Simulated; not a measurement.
Computed with an electronic-structure code, DFT PBE, scalar-relativistic, plane waves, PAW. Settings: cutoff 420 eV, Γ-centred meshes spaced at most about 0.3 Å⁻¹, and about 0.25 Å⁻¹ or finer for metals (2π included), Gaussian smearing. No spin polarisation.

Each guess is relaxed in cell and atoms at zero pressure, on a coarse mesh first where it starts far from rest and then on a converged one. The steps can't lower the symmetry of the start, but it can rise. Energies are static (0 K, no zero-point motion).

Two unrelaxed guesses for Mg2Te3O:

A.

```
CELL_PARAMETERS angstrom
6.07491 0.00000 0.00000
-3.03746 5.26103 0.00000
0.00000 0.00000 4.26683
ATOMIC_POSITIONS crystal
Mg 0.66667 0.33333 0.96314
Mg 0.33333 0.66667 0.96314
Te 0.50000 0.50000 0.45952
Te 0.50000 0.00000 0.45952
Te 0.00000 0.50000 0.45952
O 0.00000 0.00000 0.88881
```

B.

```
CELL_PARAMETERS angstrom
3.91258 0.00000 0.00000
0.00000 3.91258 0.00000
0.00000 0.00000 9.53766
ATOMIC_POSITIONS crystal
Mg 0.00000 0.00000 0.00948
Mg 0.50000 0.50000 0.49382
Te 0.00000 0.00000 0.67095
Te 0.00000 0.00000 0.32576
Te 0.50000 0.50000 0.83418
O 0.50000 0.50000 0.16581
```

Problem. Which guess leads to the lower structure, and by how much?

Solution. B ends lower, by 0.88 eV/atom. A: P6mm at 22.7 Å³/atom → P6/mmm at 28.5 Å³/atom; B: P4mm at 24.3 Å³/atom → P4mm at 24.6 Å³/atom. Counting O or Te atoms around Mg (for each partner element, those within 1.25 times its shortest distance or 1.15 times the sum of covalent radii, where it is the nearest in units of that sum or under 1.3; a plus sign parts groups by distance over the sum of covalent radii; a slash parts the counts of unlike sites), the end of A has Mg 6 and the end of B has Mg 4+1/8. End of A. Conventional cell: a = 6.735 Å, c = 4.357 Å. Mg has 6 Te at 2.92 Å; Te is surrounded by 4 Mg at 2.92 Å, 4 Te at 3.37 Å and 2 O at 3.37 Å; O has 6 Te at 3.37 Å (long against the sum of covalent radii). End of B. Conventional cell: a = 3.089 Å, c = 15.487 Å. Mg on its first site has 4 O at 2.18 Å, 4 Mg at 3.09 Å and 1 Te at 3.48 Å; Te on its first site has 4 Te at 3.09 Å and 4 Mg at 3.10 Å; O has 4 Mg at 2.18 Å; 3 more sites not described.

Ends held by symmetry can be saddle points. No dispersion correction is applied, so the spacing and binding between layers, chains or molecules are poorly described (P4mm), and this can change margins and order among such cells. Spin–orbit coupling, which can matter for Te, is left out. O stands nearly free of neighbours here, and without spin polarisation the energy of such atoms comes out too high.
